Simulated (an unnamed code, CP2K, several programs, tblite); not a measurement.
Energy against volume for Ag2IBr, ordered on the rocksalt lattice (R-3m) with 4 atoms a cell, at fixed shape and fractional coordinates, computed by several methods (PBE and r2SCAN, where shown, with plane waves in the unnamed code); the cell shown is that of r2SCAN. With free coordinates or axes held, a curve is too stiff, and on another method's shape its minimum isn't the method's own volume. Space group R-3m (No. 166), trigonal; a = 4.234 Å, c = 20.461 Å in the conventional setting, 26.47 Å³ an atom. Br is surrounded by 6 Ag at 2.94 Å; I is surrounded by 6 Ag at 3.02 Å; Ag is surrounded by 3 Br at 2.94 Å and 3 I at 3.02 Å. The calculation is spin-unpolarised, and the structure need not be a phase that has been made. Energies count from each curve's lowest point; fits are third-order Birch-Murnaghan.

Space group R-3m:H (No. 166). a = 4.234 Å, b = 4.234 Å, c = 20.461 Å, α = 90.00°, β = 90.00°, γ = 120.00°
```csv
atom,site,symmetry,x,y,z
Br,3a,-3m,0.0000,0.0000,0.0000
I,3b,-3m,0.6667,0.3333,0.8333
Ag,6c,3m,0.3333,0.6667,0.9203
```

GFN2-xTB (tblite), on the shape of the cell shown, as a cluster of 108 atoms at the zone centre:
```csv
V (Å³/atom),E (meV/atom)
23.295,81.04
24.883,20.64
26.471,0.00
28.060,6.38
29.648,32.63
```
V₀ = 26.80 Å³ an atom and B₀ = 43 GPa.

GFN1-xTB (tblite), on the shape of the cell shown, as a cluster of 108 atoms at the zone centre:
```
V (Å³/atom)  E (meV/atom)
     23.295        131.57
     24.883         38.20
     26.471          0.00
     28.060          0.97
     29.648         29.87
```
V₀ = 27.20 Å³ an atom and B₀ = 57 GPa.

PBE, on the shape of its own relaxed cell:
```
V (Å³/atom)  E (meV/atom)
     25.470         12.47
     26.282          2.86
     27.095          0.00
     27.908          2.70
     28.721          9.99
```
V₀ = 27.08 Å³ an atom and B₀ = 37 GPa.

r2SCAN, on the shape of its own relaxed cell:
```csv
V (Å³/atom),E (meV/atom)
24.883,14.14
25.677,3.30
26.471,0.00
27.266,2.94
28.060,11.06
```
V₀ = 26.47 Å³ an atom and B₀ = 42 GPa.

PBE/SZV (CP2K), on the shape of the cell shown:
```tsv
V (Å³/atom)	E (meV/atom)
23.295	272.91
24.883	139.64
26.471	59.08
28.060	16.03
29.648	0.00
```
The lowest point is an end point, so the minimum isn't bracketed.

Wall time of the runs, where recorded: PBE single point in the unnamed code (5 runs, 4 atoms), 2.7 to 3.1 s each on 2 threads; r2SCAN single point in the unnamed code (5 runs, 4 atoms), 7.4 to 9.3 s each on 2 threads. They ran on Arm Neoverse V2. The times give a sense of scale, and aren't a controlled comparison. The hosts were shared, and the unnamed code was a development build.
